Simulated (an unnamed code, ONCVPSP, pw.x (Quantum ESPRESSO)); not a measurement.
## Equation-of-state test of one ONCV potential (tungsten (W))

ONCVPSP 4.0.1.1 (patched build) input, shortened (lines: element, Z, core and valence counts, functional; n l f; lmax; l rc ep ncon nbas qcut; lloc lpopt rc5 dvloc0; l nproj debl; icmod fcfact rcfact), PBE, scalar-relativistic:

```
  W 74.00   10    4        4      upf
    1    0    2.00
    2    0    2.00
    2    1    6.00
    3    0    2.00
    3    1    6.00
    3    2   10.00
    4    0    2.00
    4    1    6.00
    4    2   10.00
    4    3   14.00
    5    0    2.00
    5    1    6.00
    5    2    4.00
    6    0    2.00
    2
    0    2.00    0.00    4    7    7.40
    1    1.60    0.00    4    9   10.40
    2    2.45    0.00    4    9    6.00
    4    5    1.10    4.00
    0    2    4.00
    1    2    2.00
    2    2    3.40
    0    0.00    0.00
```

Atomic tests: cutoffs needed: 31 Ha and 37 Ha (the cutoffs (Ha) at which the residual kinetic energy of the hardest occupied pseudo-wave falls to 1 and 0.1 mHa per electron); ghost test: no bound ghost flagged; GHOST(+) flagged for s at 111.7 eV, d at 161.1 eV; largest excitation error: -3.2 meV (all-electron minus pseudo) for 5s2 5p6 5d5 6s1, out of 4 test configurations.

Crystal test: fcc W in pw.x 7.5, no spin, 14³ k-points, Fermi–Dirac smearing 0.01 Ry, cutoffs 90/360 Ry. The reference is all-electron LAPW (unnamed code) with the same functional, mesh and smearing; V0 and B0 come from Birch–Murnaghan fits to the pressures at five volumes. Errors are pseudo minus all-electron; Δ is the rms difference of the E(V) curves that follow from these fits, minima aligned, over ±6 % about the mean V0. Mesh and smearing are coarse, so the numbers serve the comparison and aren't converged zero-temperature values; the lattice is a test structure that the element need not adopt.

```
V (Å³/atom)  P all-electron (GPa)  P pseudo (GPa)
     15.654                 15.90           12.18
     16.066                  7.42            4.04
     16.478                 -0.06           -3.14
     16.890                 -6.66           -9.46
     17.302                -12.47          -15.03
```

All-electron: a0 = 4.039 Å (V0 = 16.47 Å³/atom), B0 = 280.9 GPa.

Pseudopotential: mean pressure error (GPa): -3.11; a0 (Å): 4.024; a0 error (%): -0.37; B0 error (%): +0.3; Δ (meV/atom): 11.3.

**Question.** At the middle volume, how do free energy and pressure move when the wave cutoff is lowered (ecutrho kept at four times it)?

**Answer.**

```tsv
cutoff (Ry)	shift of F (meV/atom)	shift of P (GPa)
40	+2801.1	-75.18
54	+508.9	-24.71
72	+26.8	-2.33
```

Input at the middle volume:

```
&control
  calculation='scf', prefix='x', pseudo_dir='./', outdir='./tmp', tstress=.true., disk_io='none'
/
&system
  ibrav=0, nat=1, ntyp=1, ecutwfc=90, ecutrho=360, nbnd=15,
  occupations='smearing', smearing='fd', degauss=0.01
/
&electrons
  conv_thr=1e-09, mixing_beta=0.4, electron_maxstep=70
/
ATOMIC_SPECIES
W 1.0 W.UPF
CELL_PARAMETERS angstrom
  0.00000000 2.01972156 2.01972156
  2.01972156 0.00000000 2.01972156
  2.01972156 2.01972156 0.00000000
ATOMIC_POSITIONS crystal
W 0.0000 0.0000 0.0000
K_POINTS automatic
14 14 14 0 0 0
```

```bash
pw.x < W.scf.in > W.scf.out
```

Lines of the output:

```
Message from routine setup:
     using ibrav=0 with symmetry is DISCOURAGED, use correct ibrav instead
     lattice parameter (alat)  =       5.3977  a.u.
     unit-cell volume          =     111.1991 (a.u.)^3
     number of electrons       =        14.00
     number of Kohn-Sham states=           15
     kinetic-energy cutoff     =      90.0000  Ry
     charge density cutoff     =     360.0000  Ry
     scf convergence threshold =      1.0E-09
     Exchange-correlation= PBE
     number of k points=   104  Fermi-Dirac smearing, width (Ry)=  0.0100
     iteration #  1     ecut=    90.00 Ry     beta= 0.40
     total energy              =    -136.72684254 Ry
     estimated scf accuracy    <       0.03761310 Ry
     iteration #  2     ecut=    90.00 Ry     beta= 0.40
     total energy              =    -136.72736833 Ry
     estimated scf accuracy    <       0.00566554 Ry
     iteration #  3     ecut=    90.00 Ry     beta= 0.40
     total energy              =    -136.72808669 Ry
     estimated scf accuracy    <       0.00030860 Ry
     iteration #  4     ecut=    90.00 Ry     beta= 0.40
     total energy              =    -136.72810420 Ry
     estimated scf accuracy    <       0.00000395 Ry
     iteration #  5     ecut=    90.00 Ry     beta= 0.40
     total energy              =    -136.72810608 Ry
     estimated scf accuracy    <       0.00000048 Ry
     iteration #  6     ecut=    90.00 Ry     beta= 0.40
     total energy              =    -136.72810616 Ry
     estimated scf accuracy    <          7.1E-09 Ry
     iteration #  7     ecut=    90.00 Ry     beta= 0.40
     the Fermi energy is    21.1019 ev
!    total energy              =    -136.72810617 Ry
     estimated scf accuracy    <          4.2E-10 Ry
     smearing contrib. (-TS)   =      -0.00527679 Ry
     The total energy is F=E-TS. E is the sum of the following terms:
     one-electron contribution =     -20.40122836 Ry
     hartree contribution      =      16.64680433 Ry
     xc contribution           =     -15.24522600 Ry
     ewald contribution        =    -117.72317934 Ry
     convergence has been achieved in   7 iterations
          total   stress  (Ry/bohr**3)                   (kbar)     P=      -31.36
     Message from routine punch:
     Nothing written, as per user request (disk_io='none')
```

The run at the middle volume (104 k-points, 7 iterations) took about 59 s on one core of a shared host (Neoverse-N1, 64 threads, 124 GiB, load 51).
